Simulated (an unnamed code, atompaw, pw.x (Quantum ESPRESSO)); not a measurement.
## Equation-of-state test of one PAW (atompaw) potential (hafnium)

atompaw 4.2.0.5 input, output lines left out:

```
Hf 72
GGA-PBESOL scalarrelativistic loggrid 2001 logderivrange -7 5 301
6 6 5 4 0 0
6 0 1.75
6 1 0.25
5 2 2
0 0 0
c
c
c
c
v
v
c
c
c
v
v
c
c
v
c
2
2.86 2.48 2.86 2.38
n
n
y
0.15
n
custom rrkj vanderbiltortho besselshape
3 0 troulliermartins
1.32
2.86
2.02
2.86
1.90
1.90
```

Crystal test: bcc Hf in pw.x 7.5, no spin, 13³ k-points, Fermi–Dirac smearing 0.01 Ry, cutoffs 55/550 Ry. The reference is all-electron LAPW (unnamed code) with the same functional, mesh and smearing; V0 and B0 come from Birch–Murnaghan fits to the pressures at five volumes. Errors are pseudo minus all-electron; Δ is the rms difference of the E(V) curves that follow from these fits, minima aligned, over ±6 % about the mean V0. Mesh and smearing are coarse, so the numbers serve the comparison and aren't converged zero-temperature values; the lattice is a test structure that the element need not adopt.

| V (Å³/atom) | P all-electron (GPa) | P pseudo (GPa) |
| --- | --- | --- |
| 20.302 | 5.88 | 7.27 |
| 20.836 | 2.84 | 4.05 |
| 21.370 | 0.10 | 1.15 |
| 21.904 | -2.37 | -1.46 |
| 22.439 | -4.60 | -3.82 |

All-electron: a0 = 3.497 Å (V0 = 21.39 Å³/atom), B0 = 103.7 GPa.

Pseudopotential: mean pressure error (GPa): +1.07; a0 (Å): 3.509; a0 error (%): +0.32; B0 error (%): +2.6; Δ (meV/atom): 4.8.

Problem. At the middle volume, how do free energy and pressure move when the wave cutoff is lowered (ecutrho held at 550 Ry)?

Solution.

```csv
cutoff (Ry),shift of F (meV/atom),shift of P (GPa)
25,+115.0,-2.34
33,+28.1,-0.74
44,+5.6,-0.12
```

The run at the middle volume (84 k-points, 8 iterations) took about 36 s on one core of a shared host (Intel(R) Xeon(R) Platinum 8259CL CPU @ 2.50GHz, 96 threads, 755 GiB, load 59).
